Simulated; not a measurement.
# CuYO2: a single-point run

Aim: a sound single-point run of CuYO2. The structure is shown as the input types it. The cell is built on a prototype (ordering on rocksalt) and needn't be the phase found in nature.

Computed with an electronic-structure code (density functional or hybrid calculation with the settings of its input, plane waves (as first typed), unless a step's input says otherwise).

5 further runs of the same task are left out: 5 that didn't finish.

### Step 1. The starting structure

Symmetry: R-3m, No. 166, trigonal system. Conventional cell: a = 3.434 Å, b = 3.434 Å, c = 14.328 Å, α = 90.00°, β = 90.00°, γ = 120.00°. Around Cu (site symmetry -3m) lie 6 O at 2.34 Å. Around Y (site symmetry -3m) lie 6 O at 2.29 Å. Around O (site symmetry 3m) lie 3 Y at 2.29 Å and 3 Cu at 2.34 Å.

Structure file:

```
CELL_PARAMETERS angstrom
1.71690 0.99126 4.77610
-1.71690 0.99126 4.77610
0.00000 -1.98251 4.77610
ATOMIC_POSITIONS crystal
Cu 0.00000 0.00000 0.00000
Y 0.50000 0.50000 0.50000
O 0.24628 0.24628 0.24628
O 0.75372 0.75372 0.75372
```

### Step 2. The calculation

Contents of input.yaml:

```yaml
crystal:
  lattice:
    - [1.7169044214, 0.9912552298, 4.77609529]
    - [-1.7169044214, 0.9912552298, 4.77609529]
    - [0.0, -1.9825104597, 4.77609529]
  atoms:
    - { symbol: Cu, position: [1.0, 0.0, 0.0] }
    - { symbol: "Y", position: [0.5, 0.5, 0.5] }
    - { symbol: O, position: [0.2462751066, 0.2462751066, 0.2462751066] }
    - { symbol: O, position: [0.7537248934, 0.7537248934, 0.7537248934] }
kpoints:
  mp_grid: { grid: [6, 6, 6] }
hamiltonian:
  xc: pbe
scf:
  occupations: { method: fixed }
  n_extra_bands: 5
  max_iter: 52
output:
  forces: true
  stress: true
  eigenvalues: true
basis:
  ecutrho_ratio: 1
```

Command:

```
$ dft run input.yaml --threads 4 --pin off --max-ram 3686MiB --backend cpu --events-out ev --progress --plain --runs-dir out
```

Q: Will this input give a usable result? If not, why, and what should change?

The program finished normally, with warnings (cutoff below recommended). It gives a pressure of 29 GPa, which is large; a structure far from rest gives such values too, whatever the setting.

The suspect setting: basis.ecutrho_ratio is 1. The density cutoff must be at least four times the energy cutoff of the waves.

To check: delete basis.ecutrho_ratio (the default then holds).

Time and hardware: of two timed runs behind this (inputs of 4 atoms), the shorter needed 1.2 s of wall time and the longer 1.4 s, on 4 threads (processor not recorded). For example: PBE single point, 1.2 s. The program was a development build.
